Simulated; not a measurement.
# Zr-91 NMR of the central transition in ZrO2

Cell: a structure deposited in the COD, its atoms then relaxed with PBE in this cell.

Space group Pca2_1 (No. 29); a = 5.2600, b = 5.0680, c = 5.0770 Å.

```csv
site,Wyckoff,site symmetry,x,y,z
Zr,4a,1,0.9690,0.7329,0.7535
O5,4a,1,0.6315,0.9287,0.8894
O9,4a,1,0.7672,0.4610,0.0011
```

One atom of each set is listed.

Method: Kohn–Sham DFT, r2SCAN, plane waves and PAW, scalar-relativistic, 500 eV cutoff, Γ-centred 6×6×6 k-points, Fermi–Dirac smearing 0.02 eV.

Zr-91 has I = 5/2 and Q = -176.0 mb (Pyykkö 2018); at 23.5 T its Larmor frequency is ν₀ = 93.4 MHz. Only the quadrupole interaction is simulated: positions count from each site's isotropic chemical shift, and shift anisotropy, dipolar and J coupling are left out.

Simulated pattern of one Zr site (static powder, Gaussian broadening 5 kHz):

| offset (kHz) | height |
| --- | --- |
| -155.8 | 0 |
| -148.1 | 1 |
| -140.3 | 23 |
| -132.5 | 32 |
| -124.8 | 33 |
| -117.0 | 34 |
| -109.3 | 35 |
| -101.5 | 36 |
| -93.8 | 38 |
| -86.0 | 40 |
| -78.2 | 42 |
| -70.5 | 44 |
| -62.7 | 47 |
| -55.0 | 50 |
| -47.2 | 54 |
| -39.4 | 59 |
| -31.7 | 66 |
| -23.9 | 76 |
| -16.2 | 100 |
| -8.4 | 95 |
| -0.7 | 89 |
| 7.1 | 100 |
| 14.9 | 99 |
| 22.6 | 59 |
| 30.4 | 38 |
| 38.1 | 34 |
| 45.9 | 32 |
| 53.7 | 30 |
| 61.4 | 28 |
| 69.2 | 20 |
| 76.9 | 1 |
| 84.7 | 0 |

Problem. Which |C_Q| and η does the pattern imply?

Solution. The pattern spans 214 kHz before broadening and its centre of gravity is at -28.8 kHz, which fixes P_Q; the places of the horns and steps fix η. That gives P_Q = 21.2 MHz, |C_Q| = 19.1 MHz and η = 0.82. The sign of C_Q can't be read from the pattern.

Without spin–orbit coupling (the program notes it for Zr) the gradients can shift by some per cent, and by up to a factor of two, as the program warns.

Time and hardware: the run behind this (12 atoms in its input) took 12 s on 4 threads of AMD EPYC 9R45 (Zen 5), with a peak memory of 1 GiB. Command: `dft run input.yaml --threads 4 --pin off --max-ram 8192MiB --backend cpu --events-out ev --progress --plain --runs-dir out`. The host was shared with other jobs. The program was a development build.
